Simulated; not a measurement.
Level of theory: DFT PBE, scalar-relativistic, plane waves, PAW. Settings: cutoff 420 eV, Γ-centred meshes spaced at most about 0.3 Å⁻¹ (2π included), Gaussian smearing. No spin polarisation.

These are static total energies at zero pressure.

Two relaxed structures of LiTlF₄:

1. Space group P2_1/m (No. 11), monoclinic, a = 3.781 Å, b = 7.755 Å, c = 5.571 Å, β = 108.7°. Li has 5 F at 1.89–2.05 Å; Tl has 8 F at 2.28–2.37 Å; F on a site of symmetry 1 is surrounded by 1 Li at 1.98 Å, 2 Tl at 2.28–2.31 Å and 3 F at 2.61 Å; F on a site of symmetry m is surrounded by 2 Li at 2.04–2.05 Å, 2 Tl at 2.37 Å and 5 F at 2.61 Å; F on a second site of symmetry m is surrounded by 1 Li at 1.89 Å, 2 Tl at 2.31 Å and 1 F at 2.61 Å.

2. Space group P4/mmm (No. 123), tetragonal, a = 3.766 Å, c = 5.306 Å. Li is surrounded by 8 F at 2.30 Å; Tl is surrounded by 8 F at 2.30 Å; F has 2 Tl at 2.30 Å, 2 Li at 2.30 Å and 6 F at 2.65–2.66 Å.

**Question.** Which form is favoured at zero pressure, and by what margin per atom?

**Answer.** Cell 1 is lower, by 28 meV/atom. Cell 1 has space group P2_1/m (No. 11), 12.9 Å³/atom and a gap of 1.96 eV on its mesh; cell 2 has Li and Tl ordered on fluorite sites, space group P4/mmm (No. 123), 12.5 Å³/atom and a gap of 1.94 eV. Counting F atoms around Li and Tl (those within 1.25 times the shortest such distance or 1.15 times the sum of covalent radii, 1.27 where that leaves under three; the shortest distance is added where it exceeds 1.18 times the sum of covalent radii), cell 1 has Li 5, Tl 8 and cell 2 has Li 8 from 2.3 Å, Tl 8. Origin: cell 1, invented, then shaken at random and relaxed again; cell 2, invented. Shaken at random and relaxed again, cell 2 falls into cell 1, 28 meV/atom lower, so it is a saddle point or a shallow minimum.

Spin–orbit coupling, which can matter for Tl, is left out. Kohn–Sham gaps at this level usually fall short of measured ones. The missing spin–orbit coupling can work the other way here. Cells without such a test can be saddle points.
